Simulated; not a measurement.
Input

```yaml
crystal:
  lattice:
    - [-2.4087400554, 2.4098222808, 1.3348511327]
    - [2.4098222808, -2.4087400554, 1.3348511327]
    - [2.4113669007, 2.4113669007, -1.3328690349]
  atoms:
    - { symbol: Si, position: [0.9999998972, 1.028e-07, 0.0] }
    - { symbol: Si, position: [0.7500001028, 0.2499998972, 0.5] }
hamiltonian:
  xc: revpbe
  pseudopotentials:
    kind: paw
    paw:
      Si: "pseudopotentials/Si.paw"
basis:
  ecutwfc: 420
  fft_grid_basis: typed
kpoints:
  mp_grid: { grid: [22, 22, 15], shift: [0, 0, 0] }
magnetization:
  spin_polarized: false
scf:
  occupations: { method: fermi_dirac, width: 0.1 }
output:
  write_density: true
  write_potential: true
  elf: true
  volumetric_format: npy
```

Terminal output

```
Engine: dft, aarch64-unknown-linux-gnu
Pseudopotentials: kind: paw
Pseudopotential: Si, paw, valence charge 4, recommended cutoff 420 eV (normal) 
Functional definition: revPBE
  parameter kappa = 1.245
  parameter beta = 0.06672455060314922
  exchange = pbe_x(kappa = kappa, mu = beta*pi^2/3)
  correlation = pbe_c(beta = beta)
Crystal: 2 atoms, lattice volume = 31.027 Å³
Basis set: ecut = 420 eV, 601 PW (Γ)
Bands: 8, of which v1, the nominal top of the filled ones, is band 4 counted from 1 (3 counted from 0)
Symmetry: 4 space group operations
Space group: C2/c (ITA 15), of the structure as read, at distance tolerance 3.1e-5 Å
k-points: 1904 of 7260
Non-local potential: Si, projectors of the file, l = 0: 2, l = 1: 2, l = 2: 2
PAW form: soft (Blöchl's): semilocal exchange-correlation on the pseudo side does not see the compensation charge
PAW frozen core: Si, regenerated for the run's functional, and the local potential with it (the file was generated under x = pbe(κ = 0.804, μ = 0.2195149727645171), c = pbe(β = 0.06672455060314922))
PAW one-centre angular grid: Si, 110 points (default); XC on 64 Gauss nodes
Initial density: superposition of atomic densities (neutral atoms: chi_scale 0, normalization atom), corrected by the library's trained network
Initial wavefunctions: pseudopotential atomic-orbital guess
Functional: x = revpbe(κ = 1.245, μ = 0.2195149727645171), c = pbe(β = 0.06672455060314922)
SCF iter   1: F=—  HF=-1275.452733 eV  |F-HF|=—  |Δ(HF+E_count)|=         —  Δρ=2.24e-3  dr2=1.11e-3  ethr=1.77e-3  ⟨swp⟩=5.1  Hψ=121730  notcnv=0
SCF iter   2: F=—  HF=-1275.452786 eV  |F-HF|=—  |Δ(HF+E_count)|=   5.30e-5  Δρ=1.36e-3  dr2=4.39e-4  ethr=1.39e-5  ⟨swp⟩=1.9  Hψ=32893  notcnv=0
SCF iter   3: F=—  HF=-1275.452760 eV  |F-HF|=—  |Δ(HF+E_count)|=   2.60e-5  Δρ=8.35e-5  dr2=1.15e-6  ethr=5.49e-6  ⟨swp⟩=2.0  Hψ=22937  notcnv=0
SCF iter   4: F=—  HF=-1275.452761 eV  |F-HF|=—  |Δ(HF+E_count)|=   4.88e-7  Δρ=1.58e-5  dr2=1.80e-8  ethr=1.44e-8  ⟨swp⟩=2.0  Hψ=23163  notcnv=0
iter 5 did not close the SCF: its close was put off for the readings that it lacked (scf_convergence_deferred on its scf_iter line)
SCF iter   5: F=-1275.452761 eV  HF=-1275.452761 eV  |F-HF|=6.82e-10  |Δ(HF+E_count)|=   1.21e-8  Δρ=2.74e-6  dr2=2.13e-9  ethr=2.25e-10  ⟨swp⟩=2.0  Hψ=22972  notcnv=0
SCF iter   6: F=-1275.452761 eV  HF=-1275.452761 eV  |F-HF|=1.83e-10  |Δ(HF+E_count)|=  2.79e-10  Δρ=7.80e-7  dr2=2.89e-10  ethr=2.66e-11  ⟨swp⟩=1.0  Hψ=44914  notcnv=0
SCF 1 converged in 6 iterations: F = -1275.452761 eV  dr2 = 2.89e-10
SCF converged after 6 iterations
Free energy (F): -1275.452761 eV
Harris-Foulkes:  -1275.452761 eV  (|F-HF|=1.83e-10)
Internal energy: -1275.428753 eV  (E = F + TS)
E sigma→0 (E₀):  -1275.440757 eV
Entropy (-TS):   -0.024007 eV (-12.004 meV/atom)
Fermi energy:    9.515338 eV
--- Per-component energies (eV) ---
  E_band       = 33.079732
  E_kinetic    = 81.065371
  E_local      = -4.512115  (includes V_loc(G=0)·N_el)
  E_nonlocal   = 49.954372
  E_hartree    = 2.437342
  E_xc         = -111.292887
  E_vxc        = -94.484887  (∫ρ·V_xc dr)
  E_paw        = -1029.017650  (= ΣΔE_a)
  E_vpaw       = -3.817711  (= ΣTr[D̂ρ^β])
  E_aug_tail   = 0.000015  (compensation charges beyond the density's cutoff)
  E_ewald      = -264.025269
  E_core_change = -0.037931  (= ΣΔE_core)
  E_smearing   = -0.024007  (= −TS)
  E_closure    = 0.000000  (closes the sum)
  Σ components = -1275.452761   (vs F -1275.452761, Δ=0.00e0)
--- Band table (eV; the first three rows and the last of 1904) ---
  k-point 0: bands = ["-4.0754", "7.0592", "7.0819", "7.5002", "11.1582", "16.9886", "18.3011", "18.3075"]
  k-point 1: bands = ["-4.0205", "6.0556", "7.1317", "8.2859", "11.5160", "16.2900", "17.9357", "18.5398"]
  k-point 2: bands = ["-3.8560", "4.8033", "7.2813", "8.9494", "12.5211", "15.1804", "17.1238", "18.3763"]
  k-point 1903: bands = ["1.2226", "1.2226", "2.9646", "2.9646", "15.2079", "15.2100", "22.1157", "22.1166"]
```

Cost: the run behind this (2 atoms in its input) took 14 s of wall time on 2 threads (processor not recorded). The program was a development build.
